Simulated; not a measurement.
This log comes from an electronic-structure code, run on HfTe₂, CdI2 type. The start is a rough guess from atomic radii.

Structure:
```
Hf Te
1.0
     4.64633    0.00000    0.00000
    -2.32316    4.02384    0.00000
     0.00000    0.00000    6.80896
Hf Te
1 2
Direct
  0.00000 0.00000 0.00000
  0.33333 0.66667 0.27728
  0.66667 0.33333 0.72272
```

The output, standing remarks left out:
```
Pseudopotential: Hf, paw, valence charge 26, recommended cutoff 420 eV (normal)
Pseudopotential: Te, paw, valence charge 16, recommended cutoff 420 eV (normal)
Functional definition: PBE
Crystal: 3 atoms, lattice volume = 127.301 Å³
Basis set: ecut = 420 eV, 2513 PW (Γ)
Bands: 35, of which v1, the nominal top of the filled ones, is band 29 counted from 1 (28 counted from 0)
Symmetry: 12 space group operations
Space group: P-3m1 (ITA 164)
k-points: 24 of 144
preconditioner: auto → Resta (q_TF=auto, 2.393 Å⁻¹)  ε∞=3.9  [σ=0.020 eV  ℏωp=18.0 eV]
SCF 1 converged in 8 iterations: F = -29682.718135 eV  dr2 = 9.94e-9
relax step 1: F+E_penalty+E_count = -29682.71813541 eV  max|allowed force component| = 1.946e0 eV/Å  Δτ_max = 0.0000 Å  P = -11.956 GPa  Ω = 127.301 Å³
SCF 2 converged in 8 iterations: F = -29684.255022 eV  dr2 = 1.70e-7
relax step 2: F+E_penalty+E_count = -29684.25502234 eV  max|allowed force component| = 5.615e-1 eV/Å  Δτ_max = 0.1824 Å  P = -7.558 GPa  Ω = 111.285 Å³
SCF 3 converged in 8 iterations: F = -29684.758436 eV  dr2 = 1.98e-8
relax step 3: F+E_penalty+E_count = -29684.75843562 eV  max|allowed force component| = 4.089e-1 eV/Å  Δτ_max = 0.0180 Å  P = -2.341 GPa  Ω = 98.922 Å³
SCF 4 converged in 8 iterations: F = -29685.010378 eV  dr2 = 1.28e-7
relax step 4: F+E_penalty+E_count = -29685.01037759 eV  max|allowed force component| = 1.059e-2 eV/Å  Δτ_max = 0.1630 Å  P = -0.756 GPa  Ω = 87.816 Å³
SCF 5 converged in 7 iterations: F = -29685.030022 eV  dr2 = 2.16e-7
relax step 5: F+E_penalty+E_count = -29685.03002194 eV  max|allowed force component| = 6.533e-2 eV/Å  Δτ_max = 0.0182 Å  P = +0.439 GPa  Ω = 85.011 Å³
SCF 6 converged in 7 iterations: F = -29685.033404 eV  dr2 = 8.96e-8
relax step 6: F+E_penalty+E_count = -29685.03340440 eV  max|allowed force component| = 2.363e-2 eV/Å  Δτ_max = 0.0221 Å  P = +0.014 GPa  Ω = 86.546 Å³
SCF 7 converged in 5 iterations: F = -29685.033554 eV  dr2 = 9.80e-9
relax step 7: F+E_penalty+E_count = -29685.03355421 eV  max|allowed force component| = 2.748e-3 eV/Å  Δτ_max = 0.0025 Å  P = -0.017 GPa  Ω = 86.458 Å³
SCF 8 converged in 8 iterations: F = -29685.030638 eV  dr2 = 7.02e-13
relax step 8: F+E_penalty+E_count = -29685.03063798 eV  max|allowed force component| = 1.887e-3 eV/Å  Δτ_max = 0.0000 Å  P = -0.031 GPa  Ω = 86.458 Å³  (SCF on a basis re-selected at this cell)
SCF converged after 8 iterations
Free energy (F): -29685.030638 eV
Internal energy: -29685.028073 eV  (E = F + TS)
E sigma→0 (E₀):  -29685.029355 eV
Entropy (-TS):   -0.002565 eV (-0.855 meV/atom)
Fermi energy:    11.997595 eV
--- Per-component energies (eV) ---
  E_band       = -599.973299
  E_kinetic    = 783.461807
  E_local      = -9492.089793
  E_nonlocal   = -1864.455565
  E_hartree    = 4891.415262
  E_xc         = -548.566174
  E_vxc        = -474.545493
  E_paw        = -16251.742987
  E_vpaw       = 664.825574
  E_ewald      = -7201.687231
  E_disp       = -1.362980
  E_smearing   = -0.002565
--- Forces (eV/Å), atoms counted from 1 ---
  atom   1  Hf      0.00000      0.00000      0.00000
  atom   2  Te      0.00000      0.00000    -0.00189
  atom   3  Te      0.00000      0.00000      0.00189
--- Stress (GPa, compression-positive) ---
       -0.031964       0.000000       0.000000
        0.000000      -0.031964       0.000000
        0.000000       0.000000      -0.027787
  P = ⅓ Tr σ = -0.0306 GPa (-0.306 kbar)
--- Relaxed structure (7 steps of the walk, 7 accepted, 1 SCFs on fresh bases) ---
  F+E_penalty+E_count = -29685.03063798 eV   max|allowed force component| = 1.887e-3 eV/Å
  cell:  # Å, volume = 86.4578 Å³
    - [3.890437, 0.000000, 0.000000]
    - [-1.945219, 3.369218, 0.000000]
    - [0.000000, 0.000000, 6.595937]
  atoms:
    - { symbol: Hf, position: [0.000000, 0.000000, 0.000000] }
    - { symbol: Te, position: [0.333333, 0.666667, 0.271580] }
    - { symbol: Te, position: [0.666667, 0.333333, 0.728420] }
```

**Question.** Write the input file that gave this output.

**Answer.**
```yaml
crystal:
  # lattice and atoms as above
kpoints:
  mp_grid: { grid: [6, 6, 4] }
hamiltonian:
  xc: pbe
  dispersion: d3bj
scf:
  occupations: { method: fermi_dirac, width: 0.02 }
relax:
  f_tol: 0.005
  cell: {}
```
The relax steps with a changing cell volume need the relax block with cell. This is the file that was run; thresholds and some counts can't be read off the log exactly.

No spin polarisation and no zero-point or thermal motion.

Where bands overlap the cell is a metal at that level, and these k meshes limit energies, forces and stress. Overlaps of a few tenths of an eV in semilocal functionals can be an artefact that a hybrid or GW lifts.

Timing: of two timed runs behind this (inputs of 3 atoms), the shorter took 8.8 s of wall time and the longer 16 s, on 2 threads (processor not recorded). For example: PBE band structure, 8.8 s. The program was a development build.
